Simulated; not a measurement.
**Which site? S in place of O in random fluorite-type (Ti, Sn, Zr)O2 solid solution (96 atoms)**

Aim: make S in place of O at several sites of random fluorite-type (Ti, Sn, Zr)O2 solid solution (96 atoms), relax each, and compare their energies.

Method: Kohn-Sham DFT, PBE, PAW (set soft_2), plane waves.

### 1. The structure

The cell holds 96 atoms: 12 Zr, 64 O, 12 Ti and 8 Sn. Its edges and angles: a = 9.966 Å, b = 9.966 Å, c = 9.966 Å, α = 90.0°, β = 90.0°, γ = 90.0°. It derives from TiO2 and ZrO2 and SnO2. Fluorite-type lattice (a = 4.983 Å, the mean of the end members), 2 x 2 x 2 cells, metal sites filled at random with 12 Ti, 8 Sn, 12 Zr; every coordinate displaced by a Gaussian of 0.05 Å.

What the set-up can't give: Sampling is at Γ alone, for a cell whose shortest periodic width is 10 Å.

### 2. Single point at the start

A single point comes first, to see the forces before anything moves.

Contents of input.yaml:

```yaml
crystal:
  lattice:
    - [9.966, 0.0, 0.0]
    - [0.0, 9.966, 0.0]
    - [0.0, 0.0, 9.966]
  atoms:
    - { symbol: Zr, position: [0.99996, 0.00238, 0.00328] }
    - { symbol: O, position: [0.12057, 0.11823, 0.11943] }
    - { symbol: O, position: [0.36837, 0.37677, 0.37143] }
    - { symbol: Ti, position: [0.9983, 0.2518, 0.24721] }
    - { symbol: O, position: [0.12329, 0.37012, 0.3686] }
    - { symbol: O, position: [0.37876, 0.12127, 0.12317] }
    - { symbol: Zr, position: [0.24426, 0.00261, 0.24186] }
    - { symbol: O, position: [0.37699, 0.11778, 0.37583] }
    - { symbol: O, position: [0.12418, 0.38137, 0.13028] }
    - { symbol: Sn, position: [0.24483, 0.2493, 0.99817] }
    - { symbol: O, position: [0.38087, 0.3739, 0.12713] }
    - { symbol: O, position: [0.12016, 0.13123, 0.37415] }
    - { symbol: Zr, position: [0.00808, 0.00134, 0.49779] }
    - { symbol: O, position: [0.12837, 0.12334, 0.62779] }
    - { symbol: O, position: [0.37498, 0.36733, 0.87575] }
    - { symbol: Ti, position: [0.99904, 0.2478, 0.74373] }
    - { symbol: O, position: [0.12035, 0.3741, 0.87011] }
    - { symbol: O, position: [0.38055, 0.12374, 0.62445] }
    - { symbol: Ti, position: [0.25559, 0.00336, 0.74598] }
    - { symbol: O, position: [0.37758, 0.12845, 0.87353] }
    - { symbol: O, position: [0.12658, 0.38317, 0.62458] }
    - { symbol: Zr, position: [0.24744, 0.25056, 0.50453] }
    - { symbol: O, position: [0.37344, 0.37967, 0.62089] }
    - { symbol: O, position: [0.12866, 0.12101, 0.87794] }
    - { symbol: Ti, position: [0.99631, 0.49989, 0.99621] }
    - { symbol: O, position: [0.12301, 0.62532, 0.12758] }
    - { symbol: O, position: [0.38248, 0.87429, 0.37157] }
    - { symbol: Sn, position: [0.00521, 0.75053, 0.24521] }
    - { symbol: O, position: [0.12113, 0.86969, 0.3666] }
    - { symbol: O, position: [0.37536, 0.61992, 0.12639] }
    - { symbol: Ti, position: [0.25517, 0.49943, 0.23677] }
    - { symbol: O, position: [0.37076, 0.62939, 0.36828] }
    - { symbol: O, position: [0.12862, 0.87116, 0.13947] }
    - { symbol: Zr, position: [0.2495, 0.75413, 0.9982] }
    - { symbol: O, position: [0.37027, 0.87896, 0.12582] }
    - { symbol: O, position: [0.12478, 0.6181, 0.3752] }
    - { symbol: Zr, position: [0.00886, 0.50678, 0.496] }
    - { symbol: O, position: [0.12992, 0.62316, 0.62363] }
    - { symbol: O, position: [0.37335, 0.88481, 0.86855] }
    - { symbol: Ti, position: [0.98629, 0.74268, 0.7505] }
    - { symbol: O, position: [0.12545, 0.86745, 0.87198] }
    - { symbol: O, position: [0.37951, 0.61853, 0.63313] }
    - { symbol: Zr, position: [0.25215, 0.49365, 0.74952] }
    - { symbol: O, position: [0.37327, 0.62356, 0.8756] }
    - { symbol: O, position: [0.12669, 0.8663, 0.63306] }
    - { symbol: Ti, position: [0.24399, 0.75077, 0.49616] }
    - { symbol: O, position: [0.38119, 0.87181, 0.61834] }
    - { symbol: O, position: [0.11423, 0.62131, 0.86862] }
    - { symbol: Sn, position: [0.49955, 0.99767, 0.00524] }
    - { symbol: O, position: [0.62649, 0.1198, 0.13286] }
    - { symbol: O, position: [0.8779, 0.38135, 0.36782] }
    - { symbol: Ti, position: [0.49463, 0.25597, 0.2453] }
    - { symbol: O, position: [0.62128, 0.37468, 0.37243] }
    - { symbol: O, position: [0.87642, 0.12375, 0.11874] }
    - { symbol: Zr, position: [0.75144, 0.99531, 0.24999] }
    - { symbol: O, position: [0.8689, 0.12556, 0.38291] }
    - { symbol: O, position: [0.63426, 0.37337, 0.12092] }
    - { symbol: Sn, position: [0.7428, 0.25125, 0.00104] }
    - { symbol: O, position: [0.86588, 0.37696, 0.12234] }
    - { symbol: O, position: [0.61693, 0.12224, 0.37974] }
    - { symbol: Sn, position: [0.49042, 0.99541, 0.50297] }
    - { symbol: O, position: [0.62252, 0.12285, 0.61973] }
    - { symbol: O, position: [0.87576, 0.38358, 0.8664] }
    - { symbol: Ti, position: [0.50103, 0.24507, 0.75489] }
    - { symbol: O, position: [0.62267, 0.37133, 0.87982] }
    - { symbol: O, position: [0.87323, 0.12114, 0.63263] }
    - { symbol: Zr, position: [0.73886, 0.99971, 0.74308] }
    - { symbol: O, position: [0.87528, 0.12584, 0.87148] }
    - { symbol: O, position: [0.62691, 0.37618, 0.6328] }
    - { symbol: Zr, position: [0.74674, 0.2482, 0.501] }
    - { symbol: O, position: [0.878, 0.37405, 0.6184] }
    - { symbol: O, position: [0.6339, 0.11887, 0.88077] }
    - { symbol: Ti, position: [0.50295, 0.49776, 0.99883] }
    - { symbol: O, position: [0.61939, 0.62424, 0.12341] }
    - { symbol: O, position: [0.87882, 0.87381, 0.36718] }
    - { symbol: Zr, position: [0.49736, 0.7503, 0.25046] }
    - { symbol: O, position: [0.62085, 0.86834, 0.36673] }
    - { symbol: O, position: [0.88096, 0.61535, 0.12202] }
    [... 12 atom lines left out ...]
    - { symbol: Ti, position: [0.75423, 0.49473, 0.74516] }
    - { symbol: O, position: [0.87174, 0.62765, 0.87836] }
    - { symbol: O, position: [0.63137, 0.87335, 0.62897] }
    - { symbol: Sn, position: [0.74938, 0.74643, 0.50747] }
    - { symbol: O, position: [0.87764, 0.87564, 0.62187] }
    - { symbol: O, position: [0.62269, 0.61694, 0.88534] }
kpoints:
  mp_grid: { grid: [1, 1, 1] }
hamiltonian:
  xc: pbe
scf:
  occupations: { method: fixed }
output:
  forces: true
```

Launch:

```console
dft run input.yaml --threads 4 --pin off --max-ram 8192MiB --backend cpu --events-out ev --progress --plain --runs-dir out
```

Output:

```text
Engine: dft, x86_64-unknown-linux-gnu
Pseudopotentials: kind: paw
Pseudopotential: Zr, paw, valence charge 12, recommended cutoff 420 eV (normal), Zr.paw
Pseudopotential: O, paw, valence charge 6, recommended cutoff 420 eV (normal), O.paw
Pseudopotential: Ti, paw, valence charge 12, recommended cutoff 420 eV (normal), Ti.paw
Pseudopotential: Sn, paw, valence charge 14, recommended cutoff 420 eV (normal), Sn.paw
[... 5 lines on functional and potentials left out ...]
Crystal: 96 atoms, lattice volume = 989.835 Å³
Basis set: ecut = 420 eV, 19381 PW (Γ), exchange–correlation on 144×144×144 points (8 copies of the dense FFT grid, shifted against one another)
Bands: 488, of which v1, the nominal top of the filled ones, is band 392 counted from 1 (391 counted from 0)
Symmetry: 1 space group operations
Space group: P1 (ITA 1), of the structure as read, at distance tolerance 1.0e-4 Å
k-points: 1
[... 9 lines on functional and potentials left out ...]
Initial density: superposition of atomic densities (neutral atoms: chi_scale 0, normalization atom), corrected by the library's trained network
Initial wavefunctions: pseudopotential atomic-orbital guess
Functional: x = pbe(κ = 0.804, μ = 0.219515), c = pbe(β = 0.066725)
SCF iter   1: F=—  HF=-164792.067004 eV  |F-HF|=—  |Δ(HF+E_count)|=         —  Δρ=7.46e-3  dr2=6.69e-1  ethr=1.77e-3  ⟨swp⟩=4.0  Hψ=1549  notcnv=0  defer=88
preconditioner: auto → Resta (q_TF=auto, 2.624 Å⁻¹)  ε∞=5.7  [insulator: Δε(μ)=1.023 eV  Ē_g=13.990 eV  n_scr=304 (ndim 8)  ℏωp=30.4 eV  f_vac=0.027  ε∞_Penn≈5.7]
SCF iter   2: F=—  HF=-164791.967890 eV  |F-HF|=—  |Δ(HF+E_count)|=   9.91e-2  Δρ=3.90e-3  dr2=1.19e-1  ethr=8.54e-5  ⟨swp⟩=2.0  Hψ=717  notcnv=0  defer=93
SCF iter   3: F=—  HF=-164791.956226 eV  |F-HF|=—  |Δ(HF+E_count)|=   1.17e-2  Δρ=1.82e-3  dr2=3.11e-2  ethr=1.51e-5  ⟨swp⟩=3.0  Hψ=792  notcnv=0  defer=94
SCF iter   4: F=—  HF=-164791.956008 eV  |F-HF|=—  |Δ(HF+E_count)|=   2.18e-4  Δρ=9.10e-4  dr2=9.45e-3  ethr=3.97e-6  ⟨swp⟩=2.0  Hψ=584  notcnv=0  defer=94
SCF iter   5: F=—  HF=-164791.955777 eV  |F-HF|=—  |Δ(HF+E_count)|=   2.32e-4  Δρ=2.84e-4  dr2=9.55e-4  ethr=1.20e-6  ⟨swp⟩=2.0  Hψ=589  notcnv=0  defer=94
SCF iter   6: F=—  HF=-164791.955935 eV  |F-HF|=—  |Δ(HF+E_count)|=   1.58e-4  Δρ=1.42e-4  dr2=2.28e-4  ethr=1.22e-7  ⟨swp⟩=2.0  Hψ=789  notcnv=0  defer=94
SCF iter   7: F=—  HF=-164791.956005 eV  |F-HF|=—  |Δ(HF+E_count)|=   7.07e-5  Δρ=6.90e-5  dr2=5.23e-5  ethr=2.90e-8  ⟨swp⟩=2.0  Hψ=791  notcnv=0  defer=88
SCF iter   8: F=—  HF=-164791.957287 eV  |F-HF|=—  |Δ(HF+E_count)|=   1.28e-3  Δρ=3.53e-5  dr2=1.34e-5  ethr=6.67e-9  ⟨swp⟩=2.0  Hψ=853  notcnv=0  defer=89
SCF iter   9: F=—  HF=-164791.957292 eV  |F-HF|=—  |Δ(HF+E_count)|=   4.34e-6  Δρ=1.47e-5  dr2=2.42e-6  ethr=1.71e-9  ⟨swp⟩=2.0  Hψ=765  notcnv=0  defer=89
SCF iter  10: F=—  HF=-164791.957293 eV  |F-HF|=—  |Δ(HF+E_count)|=   1.81e-6  Δρ=8.58e-6  dr2=8.00e-7  ethr=3.09e-10  ⟨swp⟩=2.0  Hψ=765  notcnv=0  defer=89
SCF iter  11: F=—  HF=-164791.957294 eV  |F-HF|=—  |Δ(HF+E_count)|=   1.21e-7  Δρ=4.18e-6  dr2=1.82e-7  ethr=1.02e-10  ⟨swp⟩=2.0  Hψ=791  notcnv=0  defer=89
SCF iter  12: F=-164791.957294 eV  HF=-164791.957294 eV  |F-HF|=1.78e-8  |Δ(HF+E_count)|=   6.39e-8  Δρ=2.31e-6  dr2=5.95e-8  ethr=1.28e-11  ⟨swp⟩=4.0  Hψ=1356  notcnv=0
SCF 1 converged in 12 iterations: F = -164791.957294 eV  dr2 = 5.95e-8
  greatest PAW one-centre occupation: 0.999 electrons in one spin orbital (limit 2), on the Ti atom at site 30 (counted from 0), in its partial waves of l = 0
SCF converged after 12 iterations
Free energy (F): -164791.957294 eV
Harris-Foulkes:  -164791.957294 eV  (|F-HF|=1.78e-8)
Internal energy: -164791.957294 eV  (E = F + TS)
E sigma→0 (E₀):  -164791.957294 eV
Fermi energy:    12.135555 eV
--- Per-component energies (eV) ---
  E_band       = -2482.944467
  E_kinetic    = 20126.987154
  E_local      = -39349.402269  (includes V_loc(G=0)·N_el)
  E_nonlocal   = 3786.763603
  E_hartree    = 15895.601142
  E_xc         = -10937.283041
  E_vxc        = -10619.744112  (∫ρ·V_xc dr)
  E_paw        = -91278.060227  (= ΣΔE_a)
  E_vpaw       = -8218.906615  (= ΣTr[D̂ρ^β])
  E_aug_tail   = 0.158127  (compensation charges beyond the density's cutoff)
  E_ewald      = -63036.721782
  E_smearing   = -0.000000  (= −TS)
  E_closure    = 0.000000  (closes the sum)
  Σ components = -164791.957294   (vs F -164791.957294, Δ=0.00e0)
--- Forces (eV/Å), atoms counted from 1 ---
  atom   1  Zr    -0.98379034    -0.89144831    -2.12562569
  atom   2  O      0.74640108     1.94557680     1.31262243
  atom   3  O      1.25744664     0.37254131    -0.23404033
  atom   4  Ti    -0.58563742     1.25294165     0.75865447
  atom   5  O     -0.06770666    -0.27661182    -0.22166732
  atom   6  O     -0.45856467     1.75763651     0.19375901
  atom   7  Zr     1.37549302     0.33284921     1.99040713
  atom   8  O     -0.99692602     1.63594126    -0.57152040
  atom   9  O     -0.13277647    -0.54835614    -0.74101864
  atom  10  Sn     0.28672172     0.26685952    -0.21631781
  atom  11  O     -0.08337278     0.00032242     0.24878510
  atom  12  O     -0.21992112    -0.51593676    -0.78244585
  atom  13  Zr    -1.31719663    -0.88291450     0.32480122
  atom  14  O     -0.02046493     0.27734269     0.81613297
[...]
atom  95  O      0.26176548    -1.19511962    -0.02740687
  atom  96  O     -0.41901845    -0.69156001    -1.59834465
  max |Σ_I F_I| component: 3.13e-5 eV/Å
```

Elapsed: 15 s, on 4 threads of Intel Xeon Platinum 8375C at 2.90GHz (Ice Lake), shared host; peak memory 1.6 GiB.

The r.m.s. force at the start is 1.0 eV/Å.

### 3. Relaxation

The atoms are relaxed in the fixed cell, aiming at the force tolerance of the input.

Contents of input.yaml:

```yaml
crystal:
  lattice:
    - [9.966, 0.0, 0.0]
    - [0.0, 9.966, 0.0]
    - [0.0, 0.0, 9.966]
  atoms:
    [... the 96 atom lines of step 2 ...]
kpoints:
  mp_grid: { grid: [1, 1, 1] }
hamiltonian:
  xc: pbe
scf:
  occupations: { method: fixed }
output:
  forces: true
relax:
  f_tol: 0.05
  max_steps: 120
```

Output:

```text
[...]
Crystal: 96 atoms, lattice volume = 989.835 Å³
Basis set: ecut = 420 eV, 19381 PW (Γ), exchange–correlation on 144×144×144 points (8 copies of the dense FFT grid, shifted against one another)
Bands: 488, of which v1, the nominal top of the filled ones, is band 392 counted from 1 (391 counted from 0)
Symmetry: 1 space group operations
[...]
k-points: 1
[...]
SCF iter   1: F=—  HF=-164792.067004 eV  |F-HF|=—  |Δ(HF+E_count)|=         —  Δρ=7.46e-3  dr2=6.69e-1  ethr=1.77e-3  ⟨swp⟩=4.0  Hψ=1549  notcnv=0  defer=88
[...]
SCF iter   6: F=—  HF=-164791.957204 eV  |F-HF|=—  |Δ(HF+E_count)|=   1.61e-4  Δρ=1.42e-4  dr2=2.29e-4  ethr=1.22e-7  ⟨swp⟩=2.0  Hψ=789  notcnv=0  defer=94
SCF iter   7: F=-164791.957270 eV  HF=-164791.957264 eV  |F-HF|=6.35e-6  |Δ(HF+E_count)|=   5.99e-5  Δρ=6.91e-5  dr2=5.19e-5  ethr=7.97e-9  ⟨swp⟩=2.0  Hψ=1666  notcnv=0
SCF 1 converged in 7 iterations: F = -164791.957270 eV  dr2 = 5.19e-5
[...]
relax step   1: F+E_penalty+E_count = -164791.95727015 eV  Δ(F+E_penalty+E_count) = +0.000e0 eV  max|allowed force component| = 3.258e0 eV/Å  Δτ_max = 0.0000 Å  (7 SCF iters, dr2 threshold 6.25e-5 eV, accepted)
[...]
relax step   2: F+E_penalty+E_count = -164797.60329859 eV  Δ(F+E_penalty+E_count) = -5.646e0 eV  max|allowed force component| = 1.222e0 eV/Å  Δτ_max = 0.1894 Å  (8 SCF iters, dr2 threshold 1.00e-4 eV, accepted)
[...]
relax step   3: F+E_penalty+E_count = -164800.70351402 eV  Δ(F+E_penalty+E_count) = -3.100e0 eV  max|allowed force component| = 1.049e0 eV/Å  Δτ_max = 0.2000 Å  (8 SCF iters, dr2 threshold 9.34e-5 eV, accepted)
relax step   4: F+E_penalty+E_count = -164803.36201814 eV  Δ(F+E_penalty+E_count) = -2.659e0 eV  max|allowed force component| = 2.510e0 eV/Å  Δτ_max = 0.2000 Å  (8 SCF iters, dr2 threshold 1.00e-4 eV, accepted)
relax step   5: F+E_penalty+E_count = -164807.41966946 eV  Δ(F+E_penalty+E_count) = -4.058e0 eV  max|allowed force component| = 9.043e-1 eV/Å  Δτ_max = 0.2000 Å  (8 SCF iters, dr2 threshold 1.00e-4 eV, accepted)
relax step   6: F+E_penalty+E_count = -164809.09835797 eV  Δ(F+E_penalty+E_count) = -1.679e0 eV  max|allowed force component| = 3.243e-1 eV/Å  Δτ_max = 0.2000 Å  (8 SCF iters, dr2 threshold 1.00e-4 eV, accepted)
relax step   7: F+E_penalty+E_count = -164809.99486509 eV  Δ(F+E_penalty+E_count) = -8.965e-1 eV  max|allowed force component| = 3.034e-1 eV/Å  Δτ_max = 0.2000 Å  (9 SCF iters, dr2 threshold 1.35e-5 eV, accepted)
relax step   8: F+E_penalty+E_count = -164810.16312027 eV  Δ(F+E_penalty+E_count) = -1.683e-1 eV  max|allowed force component| = 1.000e0 eV/Å  Δτ_max = 0.1900 Å  (8 SCF iters, dr2 threshold 1.18e-5 eV, accepted)
relax step   9: F+E_penalty+E_count = -164810.47981027 eV  Δ(F+E_penalty+E_count) = -3.167e-1 eV  max|allowed force component| = 3.456e-1 eV/Å  Δτ_max = 0.2000 Å  (7 SCF iters, dr2 threshold 1.00e-4 eV, accepted)
relax step  10: F+E_penalty+E_count = -164810.58263011 eV  Δ(F+E_penalty+E_count) = -1.028e-1 eV  max|allowed force component| = 1.705e-1 eV/Å  Δτ_max = 0.2000 Å  (8 SCF iters, dr2 threshold 1.43e-5 eV, accepted)
relax step  11: F+E_penalty+E_count = -164810.58823640 eV  Δ(F+E_penalty+E_count) = -5.606e-3 eV  max|allowed force component| = 2.349e-1 eV/Å  Δτ_max = 0.0900 Å  (8 SCF iters, dr2 threshold 3.47e-6 eV, accepted)
relax step  12: F+E_penalty+E_count = -164810.57048986 eV  Δ(F+E_penalty+E_count) = +1.775e-2 eV  max|allowed force component| = 2.379e-1 eV/Å  Δτ_max = 0.2000 Å  (8 SCF iters, dr2 threshold 1.34e-5 eV, rejected (line search))
[...]
relax step  13: F+E_penalty+E_count = -164810.63568273 eV  Δ(F+E_penalty+E_count) = -4.745e-2 eV  max|allowed force component| = 4.949e-2 eV/Å  Δτ_max = 0.0764 Å  (10 SCF iters, accepted)
SCF converged after 10 iterations
Free energy (F): -164810.635683 eV
[...]
Internal energy: -164810.635683 eV  (E = F + TS)
E sigma→0 (E₀):  -164810.635683 eV
Fermi energy:    11.476827 eV
[...]
Σ components = -164810.635683   (vs F -164810.635683, Δ=0.00e0)
--- Forces (eV/Å), atoms counted from 1 ---
  atom   1  Zr     0.00647751     0.00586723    -0.00921728
  atom   2  O      0.00578280    -0.01102798    -0.01025546
  atom   3  O     -0.00312915     0.01068266     0.00703084
  atom   4  Ti    -0.02201263     0.00819885     0.03453687
[...]
atom  96  O      0.01213076     0.04195542     0.01537592
  max |Σ_I F_I| component: 1.99e-4 eV/Å
--- Relaxed structure (13 steps of the walk, 12 accepted, 0 SCFs on fresh bases) ---
  F+E_penalty+E_count = -164810.63568273 eV   max|allowed force component| = 4.949e-2 eV/Å
  atoms:
    - { symbol: Zr, position: [1.007241, 0.000534383, -0.00291106] }
    - { symbol: O, position: [0.121658, 0.160570, 0.134323] }
    - { symbol: O, position: [0.335759, 0.423851, 0.404572] }
    - { symbol: Ti, position: [0.993854, 0.259856, 0.237188] }
[...]
- { symbol: O, position: [0.662442, 0.593861, 0.880152] }
```

Wall time 2.2 min (4 threads); peak memory 1.7 GiB.

The relaxation converged after 13 steps, 18.7 eV below its start, with a largest force component of 0.049 eV/Å.

(Continued in part 2 of 3.)

[Long decimals in the printed logs are rounded to 6 places.]

[Logs are printed without paths, hosts, clocks, repeated set-up lines and the standing remarks that a program may print on its own settings, such as how far it seeks lower states.]

[Hosts, paths, dates, database ids (printed as entryN), source tags and the programs' standing remarks are cut or masked in the printed files.]
